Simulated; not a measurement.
Input and command of a calculation (plane waves; scalar-relativistic PAW potentials unless the input names others):

```yaml
crystal:
  lattice:
    - [3.0466128851, 0.0, 0.0]
    - [-1.5233064425, 2.638444154, 0.0]
    - [0.0, 0.0, 32.0]
  atoms:
    - { symbol: Hf, position: [0.0, 0.0, 0.5] }
    - { symbol: O, position: [0.3333333333, 0.6666666667, 0.5367622021] }
    - { symbol: O, position: [0.3333333333, 0.6666666667, 0.4632377979] }
  periodic: [true, true, false]
basis:
  ecutwfc: 420
kpoints:
  mp_grid: { grid: [12, 12, 1] }
hamiltonian:
  xc: pbe
  dispersion: d3bj
scf:
  occupations: { method: gaussian, width: 0.02 }
  max_iter: 50
output:
  forces: true
  eigenvalues: true
  stress: true
magnetization:
  spin_polarized: [1, 2]
```

```bash
dft run input.yaml --threads 1 --pin off --max-ram 2560MiB --backend cpu --events-out ev --progress --plain --runs-dir out
```

**Question.** What is wrong with this input?

**Answer.** The program refuses it, because of a value of the wrong type (magnetization.spin_polarized: not typed → [1, 2]). Without that key it is accepted.

Abridged log:
```
Error: YAML parse error: error: line 26 column 19: expected string scalar
  --> <input>:26:19
   |
24 |   stress: true
25 | magnetization:
26 |   spin_polarized: [1, 2]
   |                   ^ expected string scalar
```